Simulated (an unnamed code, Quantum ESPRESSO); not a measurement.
# Work function of Y(0001), 4 layers, one monolayer of B on top sites, part 3 of 6

How much energy does it take to lift an electron out of Y(0001), 4 layers, one monolayer of B on top sites, and how far do the settings matter?

Quantum ESPRESSO 7.5; plane-wave DFT, PBE, GBRV ultrasoft pseudopotentials; geometry and cross-check by the unnamed code with PAW datasets.

So far. Step 4 (Electrostatic potential): The vacuum is flat to 1.8 meV/Å, so its level is well defined. Inside the slab the curve depends on the local part of the pseudopotentials; only the vacuum level has a meaning of its own. Step 5 (Macroscopic average): Where the running mean is not flat inside, average.x's window, rounded to the grid, doesn't match the spacings there.

**6. Density by pp.x**

The density shows how far the electrons spill into the vacuum.

Contents of rho.in:

```
&inputpp
  prefix = 'scf'
  outdir = './out'
  filplot = 'rho.dat'
  plot_num = 0
/
```

The run is started by

```
> OMP_NUM_THREADS=1 mpirun -n 2 pp.x -in rho.in > rho.out
```

The log of the run:

```text
[banner, memory and clock lines left out]
Program POST-PROC v.7.5 starts

          URL

     ./out/scf.save/

     IMPORTANT: XC functional enforced from input :
     Exchange-correlation= PBE
                           (   1   4   3   4   0   0   0)
     Any further DFT definition will be discarded
     Please, verify this is what you really want

     negative rho (up, down):  2.514E-04 0.000E+00

     Adding external electric field

     Computed dipole along edir(3) :
        Dipole               -0.2177 Ry au,         -0.5534 Debye
        Dipole field         -0.0013 Ry au,

        Potential amp.        0.1275 Ry
        Total length         50.0724 bohr

     Calling punch_plot, plot_num =   0
     Writing data to file  rho.dat
     Message from routine chdens:
     namelist plot not found or invalid, exiting
```

Hardware: 2 MPI ranks of Arm Neoverse N1, shared host.

Read from the output:

- electrons by integration: 47.00 e

The valence density, planar mean oscillates, so the rows of the table below give means over windows of 2.82 Å about each position, cut where the curve ends. Its maxima inside the range that stand out by 2 % of the span (Å: e/Å³): 8.3: 0.615, 11.2: 0.614, 14.0: 0.617, 16.8: 0.617, 19.1: 0.165. Its minima: 9.8: 0.103, 12.7: 0.0984, 15.4: 0.107, 18.2: 0.0961.

Mean over planes. The valence density, planar mean by z; means over each step:

```csv
z (Å),"valence density, planar mean (e/Å³)"
1.41,3.1e-6
4.23,9.0e-4
7.05,0.202
9.87,0.329
12.69,0.324
15.51,0.345
18.33,0.221
21.15,0.0230
23.97,1.8e-5
```

Valence density in the ca plane at fractional y = 0.000, with atoms of Y and B within 0.2 Å of it. It is the smooth field of the valence electrons, not physical close to the nuclei.

Values in e/Å³, 6 rows by 16 columns, each cell a mean:
```
1.0 2.5 0.5 0.1 0.1 0.2 1.9 1.9 0.4 0.5 0.1 0.0 0.0 0.0 0.0 0.0
0.2 0.6 0.1 0.1 0.1 0.1 0.4 0.4 0.1 0.2 0.1 0.0 0.0 0.0 0.0 0.0
0.1 0.1 0.1 0.2 0.3 0.1 0.1 0.1 0.1 0.1 0.0 0.0 0.0 0.0 0.0 0.0
0.1 0.1 0.1 0.2 0.2 0.1 0.1 0.1 0.1 0.1 0.0 0.0 0.0 0.0 0.0 0.0
0.4 1.3 0.2 0.1 0.1 0.1 0.9 0.9 0.2 0.3 0.1 0.0 0.0 0.0 0.0 0.0
1.2 2.2 0.7 0.1 0.1 0.2 1.9 1.9 0.4 0.5 0.2 0.0 0.0 0.0 0.0 0.0
```
Columns run along c (16.0 Å, from fractional 0.36 to 0.94 of the cell), rows up along a (3.6 Å). Atoms in or near the plane, at fractional coordinates: Y at (0.40, 0.00), Y at (0.61, 0.00), B at (0.70, 0.00).

The density integrates to 47.000 electrons, as the 47 of the input ask.

**7. Projections on atomic orbitals**

Projections on atomic orbitals tell which layers and orbitals hold the states near the zero of energy.

Contents of pdos.in:

```
&projwfc
  prefix = 'scf'
  outdir = './out'
  filpdos = 'pdos'
  Emin = -6.153
  Emax = 5.847
  DeltaE = 0.1
  ngauss = 0
  degauss = 0.01
/
```

The run is started by

```
> OMP_NUM_THREADS=1 mpirun -n 2 projwfc.x -in pdos.in > pdos.out
```

The log of the run:

```text
[banner, memory and clock lines left out]
Program PROJWFC v.7.5 starts

          URL

     ./out/scf.save/

     IMPORTANT: XC functional enforced from input :
     Exchange-correlation= PBE
                           (   1   4   3   4   0   0   0)
     Any further DFT definition will be discarded
     Please, verify this is what you really want

     negative rho (up, down):  2.514E-04 0.000E+00

     Adding external electric field

     Computed dipole along edir(3) :
        Dipole               -0.2177 Ry au,         -0.5534 Debye
        Dipole field         -0.0013 Ry au,

        Potential amp.        0.1275 Ry
        Total length         50.0724 bohr

     Gaussian broadening (read from input): ngauss,degauss=   0    0.010000

     Calling projwave ....

  Problem Sizes
  natomwfc =           56
  nbnd     =           29
  nkstot   =           20
  npwx     =         4694
  nkb      =           80

     Atomic states used for projection
     (read from pseudopotential files):

     state #   1: atom   1 (Y  ), wfc  1 (l=0 m= 1)
     state #   2: atom   1 (Y  ), wfc  2 (l=1 m= 1)
     state #   3: atom   1 (Y  ), wfc  2 (l=1 m= 2)
     state #   4: atom   1 (Y  ), wfc  2 (l=1 m= 3)
     state #   5: atom   1 (Y  ), wfc  3 (l=2 m= 1)
     state #   6: atom   1 (Y  ), wfc  3 (l=2 m= 2)
     state #   7: atom   1 (Y  ), wfc  3 (l=2 m= 3)
     state #   8: atom   1 (Y  ), wfc  3 (l=2 m= 4)
     state #   9: atom   1 (Y  ), wfc  3 (l=2 m= 5)
     state #  10: atom   1 (Y  ), wfc  4 (l=0 m= 1)
     state #  11: atom   1 (Y  ), wfc  5 (l=1 m= 1)
     state #  12: atom   1 (Y  ), wfc  5 (l=1 m= 2)
     state #  13: atom   1 (Y  ), wfc  5 (l=1 m= 3)
     state #  14: atom   2 (Y  ), wfc  1 (l=0 m= 1)
     state #  15: atom   2 (Y  ), wfc  2 (l=1 m= 1)
     state #  16: atom   2 (Y  ), wfc  2 (l=1 m= 2)
     state #  17: atom   2 (Y  ), wfc  2 (l=1 m= 3)
     state #  18: atom   2 (Y  ), wfc  3 (l=2 m= 1)
     state #  19: atom   2 (Y  ), wfc  3 (l=2 m= 2)
     state #  20: atom   2 (Y  ), wfc  3 (l=2 m= 3)
     state #  21: atom   2 (Y  ), wfc  3 (l=2 m= 4)
     state #  22: atom   2 (Y  ), wfc  3 (l=2 m= 5)
     state #  23: atom   2 (Y  ), wfc  4 (l=0 m= 1)
     state #  24: atom   2 (Y  ), wfc  5 (l=1 m= 1)
     state #  25: atom   2 (Y  ), wfc  5 (l=1 m= 2)
     state #  26: atom   2 (Y  ), wfc  5 (l=1 m= 3)
     state #  27: atom   3 (Y  ), wfc  1 (l=0 m= 1)
     state #  28: atom   3 (Y  ), wfc  2 (l=1 m= 1)
     state #  29: atom   3 (Y  ), wfc  2 (l=1 m= 2)
     state #  30: atom   3 (Y  ), wfc  2 (l=1 m= 3)
     state #  31: atom   3 (Y  ), wfc  3 (l=2 m= 1)
     state #  32: atom   3 (Y  ), wfc  3 (l=2 m= 2)
     state #  33: atom   3 (Y  ), wfc  3 (l=2 m= 3)
     state #  34: atom   3 (Y  ), wfc  3 (l=2 m= 4)
     state #  35: atom   3 (Y  ), wfc  3 (l=2 m= 5)
     state #  36: atom   3 (Y  ), wfc  4 (l=0 m= 1)
     state #  37: atom   3 (Y  ), wfc  5 (l=1 m= 1)
     state #  38: atom   3 (Y  ), wfc  5 (l=1 m= 2)
     state #  39: atom   3 (Y  ), wfc  5 (l=1 m= 3)
     state #  40: atom   4 (Y  ), wfc  1 (l=0 m= 1)
     state #  41: atom   4 (Y  ), wfc  2 (l=1 m= 1)
     state #  42: atom   4 (Y  ), wfc  2 (l=1 m= 2)
     state #  43: atom   4 (Y  ), wfc  2 (l=1 m= 3)
     state #  44: atom   4 (Y  ), wfc  3 (l=2 m= 1)
     state #  45: atom   4 (Y  ), wfc  3 (l=2 m= 2)
     state #  46: atom   4 (Y  ), wfc  3 (l=2 m= 3)
     state #  47: atom   4 (Y  ), wfc  3 (l=2 m= 4)
     state #  48: atom   4 (Y  ), wfc  3 (l=2 m= 5)
     state #  49: atom   4 (Y  ), wfc  4 (l=0 m= 1)
     state #  50: atom   4 (Y  ), wfc  5 (l=1 m= 1)
     state #  51: atom   4 (Y  ), wfc  5 (l=1 m= 2)
     state #  52: atom   4 (Y  ), wfc  5 (l=1 m= 3)
     state #  53: atom   5 (B  ), wfc  1 (l=0 m= 1)
     state #  54: atom   5 (B  ), wfc  2 (l=1 m= 1)
     state #  55: atom   5 (B  ), wfc  2 (l=1 m= 2)
     state #  56: atom   5 (B  ), wfc  2 (l=1 m= 3)

[... projections of each state ...]
Lowdin Charges:

     Atom #   1: total charge =  10.9825, s =  2.4132,
     Atom #   1: total charge =  10.9825, p =  6.7570, pz=  2.2107, px=  2.2731, py=  2.2731,
     Atom #   1: total charge =  10.9825, d =  1.8123, dz2=  0.2717, dxz=  0.3787, dyz=  0.3787, dx2-y2=  0.3916, dxy=  0.3916,
     Atom #   2: total charge =  10.9984, s =  2.3013,
     Atom #   2: total charge =  10.9984, p =  6.8342, pz=  2.2695, px=  2.2824, py=  2.2824,
     Atom #   2: total charge =  10.9984, d =  1.8629, dz2=  0.3817, dxz=  0.3713, dyz=  0.3713, dx2-y2=  0.3693, dxy=  0.3693,
     Atom #   3: total charge =  11.0226, s =  2.3004,
     Atom #   3: total charge =  11.0226, p =  6.8245, pz=  2.2612, px=  2.2816, py=  2.2816,
     Atom #   3: total charge =  11.0226, d =  1.8977, dz2=  0.4312, dxz=  0.3543, dyz=  0.3543, dx2-y2=  0.3790, dxy=  0.3790,
     Atom #   4: total charge =  11.1680, s =  2.3316,
     Atom #   4: total charge =  11.1680, p =  6.9218, pz=  2.3151, px=  2.3033, py=  2.3033,
     Atom #   4: total charge =  11.1680, d =  1.9146, dz2=  0.6037, dxz=  0.3444, dyz=  0.3444, dx2-y2=  0.3110, dxy=  0.3110,
     Atom #   5: total charge =   2.7883, s =  1.5145,
     Atom #   5: total charge =   2.7883, p =  1.2738, pz=  0.4144, px=  0.4297, py=  0.4297,
     Atom #   5: total charge =   2.7883, d =  0.0000, dz2=  0.0000, dxz=  0.0000, dyz=  0.0000, dx2-y2=  0.0000, dxy=  0.0000,
     Spilling Parameter:   0.0009
```

This step gave:

| Quantity | Value |
| --- | --- |
| spilling of the projection | 9.00e-4 |

Projected DOS an atom over height of the atomic layer and energy from the Fermi level. Columns are the atomic layers from the bottom up.

Values in states/eV, 22 rows by 5 columns, each cell a mean:
```
2.14 1.04 1.39 1.34 1.76
3.15 1.52 1.22 1.62 1.05
1.92 1.81 1.82 1.76 1.51
1.25 1.31 1.35 1.63 1.04
0.77 0.73 0.88 0.94 0.42
1.30 1.52 1.50 0.92 0.15
0.42 0.42 0.45 0.30 0.04
0.57 0.42 0.44 0.36 0.05
0.27 0.44 0.35 0.13 0.01
0.36 0.27 0.29 0.20 0.02
0.06 0.05 0.05 0.03 0.00
0.20 0.29 0.21 0.07 0.01
0.03 0.05 0.04 0.06 0.18
0.00 0.00 0.01 0.50 1.60
0.00 0.00 0.01 0.38 0.81
0.00 0.00 0.01 0.23 0.41
0.00 0.00 0.02 0.31 0.45
0.00 0.00 0.00 0.02 0.02
0.00 0.00 0.00 0.00 0.00
0.00 0.00 0.00 0.00 0.00
0.00 0.00 0.00 0.00 0.00
0.00 0.00 0.00 0.00 0.00
```
Columns: height of the atomic layer (Å) from 8.3 to 19.3 (not evenly spaced); rows upwards: energy from the Fermi level (eV) from -8.00 to 0.700.

The atomic orbitals miss 0.1 % of the occupied states; for empty states the projections can miss much more.

**8. Ground state: open boundaries by the effective screening medium**

The effective screening medium with bc1 puts vacuum on both sides and removes the images along the normal. The slab must sit about z = 0, symmetry is kept, and the .esm1 file holds the planar potential.

Contents of esm.in:

```
&control
  prefix = 'esm'
  outdir = './out'
  pseudo_dir = './pseudo'
  calculation = 'scf'
  tprnfor = .true.
/
&system
  ibrav = 0
  nat = 5
  ntyp = 2
  ecutwfc = 40
  ecutrho = 200
  occupations = 'smearing'
  smearing = 'mv'
  degauss = 0.02
  assume_isolated = 'esm'
  esm_bc = 'bc1'
/
&electrons
  conv_thr = 1e-07
  mixing_beta = 0.4
  electron_maxstep = 120
  mixing_mode = 'local-TF'
/
ATOMIC_SPECIES
  Y   88.9058  y_pbe_v1.4.uspp.F.UPF
  B   10.8100  b_pbe_v1.4.uspp.F.UPF
CELL_PARAMETERS angstrom
  3.64999999999238 0.00000000000000 0.00000000000000
  1.82499999999619 3.16099272380660 0.00000000000000
  0.00000000000000 0.00000000000000 27.60122500000000
ATOMIC_POSITIONS crystal
  Y   0.666666666667 0.666666666667 -0.199369660815
  Y   0.000000000000 0.000000000000 -0.095494742215
  Y   0.666666666667 0.666666666667 0.008904831812
  Y   0.000000000000 0.000000000000 0.110089632885
  B   0.000000000000 0.000000000000 0.199369660815
K_POINTS automatic
  6 6 1 0 0 0
```

The run is started by

```
> OMP_NUM_THREADS=1 mpirun -n 2 pw.x -nk 2 -in esm.in > esm.out
```

The log of the run:

```text
[banner, memory and clock lines left out]
Program PWSCF v.7.5 starts
[citation notice left out]

[...]
Message from routine setup:
[...]
bravais-lattice index     =            0
     lattice parameter (alat)  =       6.8975  a.u.
     unit-cell volume          =    2149.0243 (a.u.)^3
     number of atoms/cell      =            5
     number of atomic types    =            2
     number of electrons       =        47.00
     number of Kohn-Sham states=           29
     kinetic-energy cutoff     =      40.0000  Ry
     charge density cutoff     =     200.0000  Ry
     scf convergence threshold =      1.0E-07
     mixing beta               =       0.4000
     number of iterations used =            8  local-TF  mixing
     Exchange-correlation=  SLA  PW   PBX  PBC
                           (   1   4   3   4   0   0   0)

     Effective Screening Medium Method
     Boundary Conditions: Vacuum-Slab-Vacuum
     total charge in unit cell        =   0.0000
     grid points for fit at edges     =        4

[...]
PseudoPot. # 1 for Y  read from file:
     ./pseudo/y_pbe_v1.4.uspp.F.UPF
     Pseudo is Ultrasoft + core correction, Zval = 11.0
     Generated by new atomic code, or converted to UPF format
     Using radial grid of  885 points,  6 beta functions with:
                l(1) =   0
                l(2) =   0
                l(3) =   1
                l(4) =   1
                l(5) =   2
                l(6) =   2
     Q(r) pseudized with  8 coefficients,  rinner =    1.200   1.200   1.200
                                                       1.200   1.200

     PseudoPot. # 2 for B  read from file:
     ./pseudo/b_pbe_v1.4.uspp.F.UPF
     Pseudo is Ultrasoft + core correction, Zval =  3.0
     Generated by new atomic code, or converted to UPF format
     Using radial grid of  781 points,  4 beta functions with:
                l(1) =   0
                l(2) =   0
                l(3) =   1
                l(4) =   1
     Q(r) pseudized with  8 coefficients,  rinner =    1.100   1.100   1.100

     atomic species   valence    mass     pseudopotential
     Y                11.00    88.90580     Y ( 1.00)
     B                 3.00    10.81000     B ( 1.00)

      6 Sym. Ops. (no inversion) found

[...]
number of k points=     7  Marzari-Vanderbilt smearing, width (Ry)=  0.0200
[...]
Dense  grid:   102583 G-vectors     FFT dimensions: (  32,  32, 240)

     Smooth grid:    73219 G-vectors     FFT dimensions: (  27,  27, 216)

     Initial potential from superposition of free atoms

     starting charge      46.9818, renormalised to      47.0000

     negative rho (up, down):  3.575E-04 0.000E+00
     Starting wfcs are   56 randomized atomic wfcs

     Self-consistent Calculation

     iteration #  1     ecut=    40.00 Ry     beta= 0.40
     Davidson diagonalization with overlap
     ethr =  1.00E-02,  avg # of iterations =  1.0

     negative rho (up, down):  8.726E-07 0.000E+00

     total energy              =    -377.20386663 Ry
     estimated scf accuracy    <       1.74862186 Ry

     iteration #  2     ecut=    40.00 Ry     beta= 0.40
[...]
total energy              =    -377.18263113 Ry
     estimated scf accuracy    <       0.68445211 Ry

     iteration #  3     ecut=    40.00 Ry     beta= 0.40
[...]
total energy              =    -377.18154943 Ry
     estimated scf accuracy    <       0.19983675 Ry

     iteration #  4     ecut=    40.00 Ry     beta= 0.40
[...]
total energy              =    -377.22149532 Ry
     estimated scf accuracy    <       0.45553452 Ry

     iteration #  5     ecut=    40.00 Ry     beta= 0.40
[...]
total energy              =    -377.21715483 Ry
     estimated scf accuracy    <       1.24910233 Ry

     iteration #  6     ecut=    40.00 Ry     beta= 0.40
[...]
total energy              =    -377.23743498 Ry
     estimated scf accuracy    <       0.14009785 Ry

[...]
iteration # 40     ecut=    40.00 Ry     beta= 0.40
[...]
negative rho (up, down):  2.250E-04 0.000E+00

[...]
total energy              =    -377.25247336 Ry
     estimated scf accuracy    <       0.00000101 Ry

     iteration # 41     ecut=    40.00 Ry     beta= 0.40
[...]
negative rho (up, down):  2.352E-04 0.000E+00

[...]
total energy              =    -377.25247288 Ry
     estimated scf accuracy    <       0.00000023 Ry

     iteration # 42     ecut=    40.00 Ry     beta= 0.40
[...]
negative rho (up, down):  2.342E-04 0.000E+00

[...]
total energy              =    -377.25247302 Ry
     estimated scf accuracy    <       0.00000020 Ry

     iteration # 43     ecut=    40.00 Ry     beta= 0.40
[...]
negative rho (up, down):  2.516E-04 0.000E+00

[...]
End of self-consistent calculation

          k = 0.0000 0.0000 0.0000 (  9063 PWs)   bands (ev):

   -47.3723 -46.8344 -46.7917 -46.7294 -27.4489 -27.1417 -27.1417 -27.0267
   -26.7974 -26.6394 -26.6394 -26.6018 -26.6018 -26.5878 -26.5534 -26.5534
   -10.2031  -8.5210  -7.7565  -6.7930  -6.0999  -4.3943  -4.0604  -3.3976
    -2.9432  -2.6310  -2.6292  -2.5097  -2.5096

          k = 0.0000 0.1925 0.0000 (  9124 PWs)   bands (ev):

   -47.3638 -46.8244 -46.7831 -46.7225 -27.4311 -27.2364 -27.1632 -26.9987
   -26.8175 -26.7209 -26.6967 -26.6655 -26.6300 -26.6243 -26.5807 -26.5687
    -9.9355  -7.9795  -7.2489  -6.3008  -5.5885  -4.2951  -4.0742  -3.7786
    -3.4035  -3.2924  -3.0785  -2.8910  -2.4545

[...]
the Fermi energy is    -4.2048 ev

!    total energy              =    -377.25246555 Ry
     estimated scf accuracy    <       0.00000001 Ry
     smearing contrib. (-TS)   =      -0.00370061 Ry
     internal energy E=F+TS    =    -377.24876495 Ry

     The total energy is F=E-TS. E is the sum of the following terms:
     one-electron contribution =    5092.96869816 Ry
     hartree contribution      =   -2557.71508119 Ry
     xc contribution           =    -111.72701248 Ry
     ewald contribution        =   -2800.77536943 Ry

     convergence has been achieved in  43 iterations

     negative rho (up, down):  2.516E-04 0.000E+00

     Forces acting on atoms (cartesian axes, Ry/au):

     atom    1 type  1   force =     0.00000000    0.00000000    0.00614745
     atom    2 type  1   force =     0.00000000    0.00000000   -0.00524314
     atom    3 type  1   force =     0.00000000    0.00000000   -0.00032775
     atom    4 type  1   force =    -0.00000000   -0.00000000    0.00104106
     atom    5 type  2   force =    -0.00000000   -0.00000000   -0.00150891

     Total force =     0.008292     Total SCF correction =     0.000198

[...]
```

Read from the output:

```
free energy                                                    : -5132.7813 eV
Fermi energy                                                   : -4.205 eV
vacuum line at the lower end of the cell, over the Fermi level : 3.293 eV
vacuum line at the upper end of the cell, over the Fermi level : 5.116 eV
```

The potential energy, planar mean oscillates, so the rows of the table below give means over windows of 2.88 Å about each position, cut where the curve ends. Its maxima inside the range that stand out by 2 % of the span (Å: eV): -4.0: 0.953, -1.1: 0.778, 1.6: 0.580, 4.6: 2.60. Its minima: -5.5: -20.4, -2.6: -20.0, 0.2: -19.9, 3.0: -20.0, 5.5: -3.21.

Electrostatic potential energy of an electron; zero at the Fermi level. Potential energy, planar mean against z; means over each step:

```csv
z (Å),"potential energy, planar mean (eV)"
-12.36,3.29
-9.48,3.24
-6.60,-5.32
-3.72,-7.34
-0.84,-7.33
2.04,-7.79
4.92,-0.785
7.80,4.88
10.68,5.12
13.56,5.12
```

The vacuum levels are read from the outermost 0.7 Å of the cell on either side.

The run needed 43 iterations to bring the estimated error under 1e-07 Ry; the largest force on any atom, held or free, is 0.16 eV/Å.

The upper level is 5.116 eV against 5.106 eV from the periodic run.

[end of part 3 of 6]

[Logs are printed without paths, hosts, clocks, repeated set-up lines and the standing remarks that a program may print on its own settings, such as how far it seeks lower states.]

[Hosts, paths, dates, database ids (printed as entryN), source tags and the programs' standing remarks are cut or masked in the printed files.]

[Maps of the electrostatic potential energy from the unnamed code leave out the sawtooth potential of an applied field or a dipole correction, so their vacuum need not be flat; planar profiles and work functions include it.]
